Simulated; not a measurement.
YbMn2Ge2 in the ThCr2Si2-type structure

Level of theory: DFT, PBE, scalar-relativistic, collinear spin; plane waves to 420 eV with PAW datasets, 10×10×5 k-mesh, Gaussian smearing of 0.05 eV. The datasets are the program's generated set soft_2.

```yaml
crystal:
  lattice:
    - [0.00000, 3.94775, 0.00000]
    - [3.94775, 0.00000, 0.00000]
    - [3.94775, 3.94775, -10.88433]
  atoms:
    - { symbol: Yb, position: [0.00000, 0.00000, 0.00000] }
    - { symbol: Mn, position: [0.75000, 0.25000, 0.75000] }
    - { symbol: Mn, position: [0.25000, 0.75000, 0.75000] }
    - { symbol: Ge, position: [0.37979, 0.37979, 0.62021] }
    - { symbol: Ge, position: [0.62021, 0.62021, 0.37979] }
    - { symbol: Yb, position: [0.00000, 0.00000, 0.50000] }
    - { symbol: Mn, position: [0.75000, 0.25000, 0.25000] }
    - { symbol: Mn, position: [0.25000, 0.75000, 0.25000] }
    - { symbol: Ge, position: [0.37979, 0.37979, 0.12021] }
    - { symbol: Ge, position: [0.62021, 0.62021, 0.87979] }
```

The start was a prototype's sites filled with these elements; the Crystallography Open Database holds the compound in this structure.

Magnetic state: antiferromagnetic, site spin moments Mn 2.17, -2.17; Ge -0.07, 0.07 μB.

The run above is the reference. The same cell was run again with other input settings; several of them aren't fit for production, so the rows show the settings' effect and aren't properties of the material.

| keys changed | outcome | ΔE (meV/atom) | P (GPa) | gap on the mesh (eV) | cell moment (μB) | largest force component (eV/Å) | SCF iterations | rough core-seconds | new warnings |
| --- | --- | --- | --- | --- | --- | --- | --- | --- | --- |
| none (reference) | converged | 0.0 | 0.0 | metal | 0.00 | 0.008 | – | – | – |
| scf.mixing.preconditioner: "resta" | converged | 0.0 | 0.0 | metal | 0.00 | 0.008 | 21 | 400 | anti translation declined |

ΔE is the energy with the smearing extrapolated to zero. It is left out where the change alters the Hamiltonian or the spin treatment. The varied runs start from atomic densities (corrected by the program's trained start where that serves), with the default search for lower states unless a row changes it, while the reference went on from a saved state, so a magnet may end in another state whatever the setting.

**Question.** What happens with these changes: hamiltonian.hubbard: {"sites": [{"species": "Yb", "l": "f", "u_eff": 3.0}], "double_counting": "fll"}; total_charge: -1; scf.occupations.method: "gaussian" → "methfessel_paxton"; scf.occupations.width: 0.05 → 0.1?

**Answer.** outcome converged, P (GPa) -4.4, gap on the mesh (eV) metal, cell moment (μB) 0.00, largest force component (eV/Å) 0.006, SCF iterations 21, rough core-seconds 400, new warnings filled band counts differ across k points.

**Question.** What happens with these changes: hamiltonian.hubbard: {"sites": [{"species": "Yb", "l": "f", "u_eff": 1.0}], "double_counting": "fll"}?

**Answer.** outcome converged, P (GPa) 0.3, gap on the mesh (eV) metal, cell moment (μB) 0.00, largest force component (eV/Å) 0.031, SCF iterations 21, rough core-seconds 300, new warnings anti translation declined; filled band counts differ across k points.

1 further run (cut off, refused for memory, with changed atoms or starts, or in doubt) is left out.

Of the reference: Without a U the 4f levels of Yb lie too near the Fermi level, so their share of the states there, and what hangs on it, is overstated. For elements this heavy, spin–orbit coupling would shift levels and gaps; it isn't included here. The run wasn't fully tested for a lower electronic state. Site moments are of spin, integrated over atomic spheres. The relaxed cell is 5 % smaller in volume than the cell of this structure in the Crystallography Open Database (17.89 Å³/atom, 2000).

Hardware used for the timed runs behind this: 4 threads of Arm Neoverse V2. The hosts were shared with other jobs. The program was a development build.
